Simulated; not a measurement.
All numbers below come from an electronic-structure code, DFT PBE, scalar-relativistic, plane waves, PAW. Settings: cutoff 420 eV, Γ-centred meshes spaced at most about 0.3 Å⁻¹ (2π included), Gaussian smearing. No spin polarisation.

Temperature and zero-point effects are left out.

Compare these two cells of CdSe, each relaxed at this level.

A.

```yaml
crystal:
  lattice:
    - [4.38338, 0.00000, 0.00000]
    - [-2.19169, 3.79612, 0.00000]
    - [0.00000, 0.00000, 7.15355]
  atoms:
    - { symbol: Cd, position: [0.33333, 0.66667, 0.00458] }
    - { symbol: Cd, position: [0.66667, 0.33333, 0.50458] }
    - { symbol: Se, position: [0.33333, 0.66667, 0.38042] }
    - { symbol: Se, position: [0.66667, 0.33333, 0.88042] }
```

B.

```yaml
crystal:
  lattice:
    - [7.61659, 0.00000, 0.00000]
    - [0.00000, 7.61659, 0.00000]
    - [0.00000, 0.00000, 7.61659]
  atoms:
    - { symbol: Cd, position: [0.50000, 0.00000, 0.75000] }
    - { symbol: Cd, position: [0.75000, 0.50000, 0.00000] }
    - { symbol: Cd, position: [0.00000, 0.75000, 0.50000] }
    - { symbol: Cd, position: [0.50000, 0.00000, 0.25000] }
    - { symbol: Cd, position: [0.25000, 0.50000, 0.00000] }
    - { symbol: Cd, position: [0.00000, 0.25000, 0.50000] }
    - { symbol: Se, position: [0.00000, 0.50000, 0.75000] }
    - { symbol: Se, position: [0.75000, 0.00000, 0.50000] }
    - { symbol: Se, position: [0.50000, 0.75000, 0.00000] }
    - { symbol: Se, position: [0.00000, 0.50000, 0.25000] }
    - { symbol: Se, position: [0.25000, 0.00000, 0.50000] }
    - { symbol: Se, position: [0.50000, 0.25000, 0.00000] }
```

**Question.** Which form is favoured at zero pressure, and by what margin per atom?

**Answer.** A is lower, by 71 meV/atom. A has the wurtzite type, space group P6_3mc (No. 186), 29.8 Å³/atom and a gap of 0.54 eV on its mesh; B has space group Pm-3n (No. 223), 36.8 Å³/atom and a gap of 0.65 eV. The denser one is the lower, and pressure would at first widen the difference. In A, Cd is surrounded by 4 Se at 2.68–2.69 Å; Se is surrounded by 4 Cd at 2.68–2.69 Å. In B, Cd has 4 Se at 2.69 Å; around Se lie 4 Cd at 2.69 Å. Origin: A, reached from a cell as deposited in COD, among other starts; B, invented. Shaken at random and relaxed again, B came back.

Kohn–Sham gaps at this level usually fall short of measured ones. Cells without such a test can be saddle points.

Wurtzite CdSe is favoured over the open framework by 71 meV/atom, although both forms keep every atom fourfold coordinated with almost identical Cd–Se distances. The penalty therefore can't be put down to stretched or missing nearest-neighbour bonds. B is a sodalite-type net, whose planar Cd₂Se₂ squares force some bond angles down to right angles and open the others beyond the tetrahedral value. Wurtzite stays close to the tetrahedral geometry preferred by sp³ bonding. Angular strain is thus probably a main part of the cost, with a less favourable long-range electrostatic arrangement of the partly ionic framework as another possible contribution.

The extra volume of B, 36.8 against 29.8 Å³/atom, reflects empty cages rather than longer bonds. Its return after random displacement suggests a local minimum, so it is plausible as a metastable form but not as a competitor to wurtzite at zero pressure. The comparison doesn't establish wurtzite as the ground state, since zinc blende, which has the same local tetrahedral bonding and is known to lie very close in energy, is not included.
